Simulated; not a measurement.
Theory: DFT PBE, scalar-relativistic, plane waves, PAW. Settings: cutoff 420 eV, Γ-centred meshes spaced at most about 0.3 Å⁻¹, and about 0.25 Å⁻¹ or finer for metals (2π included), Gaussian smearing. No spin polarisation.

Each guess is relaxed in cell and atoms at zero pressure, on a coarse mesh first where it starts far from rest and then on a converged one. The steps can't lower the symmetry of the start, but it can rise. Energies are static (0 K, no zero-point motion).

Two unrelaxed guesses for AlIn₂Sb₃:

A.

```yaml
crystal:
  lattice:
    - [3.15867, 1.82366, 5.08090]
    - [-3.15867, 1.82366, 5.08090]
    - [0.00000, -3.64732, 5.08090]
  atoms:
    - { symbol: Al, position: [0.00000, 0.00000, 0.00000] }
    - { symbol: In, position: [0.62892, 0.62892, 0.62892] }
    - { symbol: In, position: [0.37108, 0.37108, 0.37108] }
    - { symbol: Sb, position: [0.00000, 0.50000, 0.00000] }
    - { symbol: Sb, position: [0.50000, 0.00000, 0.00000] }
    - { symbol: Sb, position: [0.00000, 0.00000, 0.50000] }
```

B.

```yaml
crystal:
  lattice:
    - [5.64286, 0.00000, 0.00000]
    - [0.00000, 5.64286, 0.00000]
    - [0.00000, 0.00000, 5.72424]
  atoms:
    - { symbol: Al, position: [0.00000, 0.00000, 0.50000] }
    - { symbol: In, position: [0.00000, 0.50000, 0.50000] }
    - { symbol: In, position: [0.50000, 0.00000, 0.50000] }
    - { symbol: Sb, position: [0.00000, 0.00000, 0.00000] }
    - { symbol: Sb, position: [0.50000, 0.50000, 0.50000] }
    - { symbol: Sb, position: [0.50000, 0.50000, 0.00000] }
```

Problem. Where do they end, and which end is lower?

Solution. A ends lower, by 271 meV/atom. A: R-3m at 29.3 Å³/atom → R-3m at 28.1 Å³/atom; B: P4/mmm at 30.4 Å³/atom → P4/mmm at 32.1 Å³/atom. Counting Sb atoms around Al and In (those within 1.25 times the shortest such distance or 1.15 times the sum of covalent radii, 1.27 where that leaves under three; the shortest distance is added where it exceeds 1.18 times the sum of covalent radii), the end of A has Al 6, In 9 from 3.4 Å and the end of B has Al 2, In 2. The end of B holds Sb–Sb chains (shortest 2.86 Å); in the end of A the shortest Sb–Sb distance is 3.31 Å, near bonding range too. End of A. Conventional cell: a = 6.625 Å, c = 13.286 Å. Around Al lie 6 Sb at 2.93 Å and 6 In at 3.87 Å; In has 1 In at 3.26 Å, 3 Sb at 3.39 Å, 6 Sb at 3.69 Å, 3 Al at 3.87 Å and 3 In at 4.00 Å; around Sb lie 2 Al at 2.93 Å, 4 Sb at 3.31 Å, 2 In at 3.39 Å and 4 In at 3.69 Å. End of B. Conventional cell: a = 5.810 Å, c = 5.714 Å. Al is surrounded by 2 Sb at 2.86 Å and 4 In at 2.90 Å; In is surrounded by 2 Al at 2.90 Å and 2 Sb at 2.90 Å; Sb on its first site is surrounded by 2 Al at 2.86 Å; 2 more sites not described.

Ends held by symmetry can be saddle points. Neither end is the lowest form computed: that has Al and In ordered on zinc blende sites, space group I-4m2 (No. 119) and lies 269 meV/atom below the better end. Even the lowest of the cells shown lies +0.14 eV/atom against the elements. Spin–orbit coupling, which can matter for Sb, is left out. Some candidate types were left out of the draw beforehand, so a known form may be missing.
